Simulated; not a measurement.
# Relaxation: EuO

input.yaml:

```yaml
crystal:
  lattice:
    - [5.10523038, 2.55261519, 2.55261519]
    - [2.55261519, 5.10523038, 2.55261519]
    - [2.55261519, 2.55261519, 5.10523038]
  atoms:
    - { symbol: Eu, position: [0.0, 0.0, 0.0], spin: 7.0 }
    - { symbol: Eu, position: [0.5, 0.5, 0.5], spin: 7.0 }
    - { symbol: O, position: [0.25, 0.25, 0.25] }
    - { symbol: O, position: [0.75, 0.75, 0.75] }
kpoints:
  mp_grid: { grid: [6, 6, 6], shift: [0, 0, 0] }
magnetization:
  spin_polarized: true
scf:
  occupations: { method: fermi_dirac }
  lower_state_search: "off"
hamiltonian:
  pseudopotentials: { kind: paw }
  xc: pbe
  hubbard:
    projectors: all-electron-ortho-atomic
    sites: [{ species: Eu, l: f, u_eff: 4.8 }]
basis:
  ecutwfc: 420
  fft_grid_basis: typed
relax:
  max_steps: 60
  cell: { p_target: 0.0 }
  f_tol: 0.03
output:
  forces: true
  stress: true
  eigenvalues: true
  bader: true
  populations: true
  elf: true
  write_potential: true
  volumetric_format: npy
  dos:
    e_range: [-12, 8]
    de: 0.05
    projected: { site_lists: { Eu: [Eu], O: [O] } }
checkpoint:
  read: saved_state
```

Run with:

```bash
dft run input.yaml --threads 2 --pin off --max-ram 4096MiB --backend cpu --events-out ev --progress --plain --runs-dir out
```

Origin of the cell: a known structure type with other elements, at an estimated volume, so it need not be a known compound.

The smearing width isn't typed, so it takes its default of 0.1 eV.

The saved state is a converged single point of the same cell, with its larger moments on Eu1 up, Eu2 up.

Steps («new basis» is an SCF on plane waves selected anew at the same cell):

```json
{"step": "1", "ΔF (meV/atom)": "0.0", "max force component (eV/Å)": "0.000", "P (GPa)": "2.89", "volume (Å³)": "66.53", "SCF iterations": "12", "step was": "accepted"}
{"step": "2", "ΔF (meV/atom)": "2.9", "max force component (eV/Å)": "0.000", "P (GPa)": "-2.63", "volume (Å³)": "70.67", "SCF iterations": "7", "step was": "rejected"}
{"step": "3", "ΔF (meV/atom)": "-3.0", "max force component (eV/Å)": "0.000", "P (GPa)": "0.06", "volume (Å³)": "68.49", "SCF iterations": "12", "step was": "accepted"}
{"step": "4", "ΔF (meV/atom)": "-3.0", "max force component (eV/Å)": "0.000", "P (GPa)": "0.00", "volume (Å³)": "68.54", "SCF iterations": "5", "step was": "accepted"}
{"step": "5", "ΔF (meV/atom)": "-4.6", "max force component (eV/Å)": "0.000", "P (GPa)": "0.14", "volume (Å³)": "68.54", "SCF iterations": "7", "step was": "new basis"}
{"step": "6", "ΔF (meV/atom)": "-4.5", "max force component (eV/Å)": "0.000", "P (GPa)": "0.01", "volume (Å³)": "68.65", "SCF iterations": "5", "step was": "accepted"}
{"step": "7", "ΔF (meV/atom)": "-4.7", "max force component (eV/Å)": "0.000", "P (GPa)": "0.01", "volume (Å³)": "68.65", "SCF iterations": "6", "step was": "new basis"}
```

The starting structure.

Space group Fm-3m (No. 225); the run's cell has a = 6.253 Å, b = 6.253 Å, c = 6.253 Å, α = 33.56°, β = 33.56°, γ = 33.56°. Shortest distances: Eu–O 2.55 Å.

After:

Space group Fm-3m (No. 225); the run's cell has a = 6.318 Å, b = 6.318 Å, c = 6.318 Å, α = 33.56°, β = 33.56°, γ = 33.56°. Shortest distances: Eu–O 2.58 Å.

```xyz
4
Lattice="5.1586 2.5791 2.5791 2.5791 5.1586 2.5791 2.5791 2.5791 5.1586" Properties=species:S:1:pos:R:3 pbc="T T T"
Eu    0.0000    0.0000    0.0000
Eu    5.1585    5.1585    5.1585
O     2.5792    2.5792    2.5792
O     7.7377    7.7377    7.7377
```

- Free energy lowered by: 4.7 meV/atom
- Volume change: 3.18 %
- Final pressure: 0.01 GPa
- Relaxation steps listed: 7
- Gap on the mesh: none (metal)
- Site moments at the end (small spheres, which read low): Eu1 +6.7, Eu2 +6.7 μB
- Total moment: 14.00 μB

Caveats: no spin-orbit coupling, though heavy elements are present; the k mesh is coarse if the cell is a metal; the magnetic state was chosen at the start cell and may not be the lowest after relaxing; the relaxation held the start's symmetry, so the end may be a saddle point.

Time: 98 s on 2 threads of Arm Neoverse N1, on a shared host, peak memory 0.57 GiB, from a saved density.
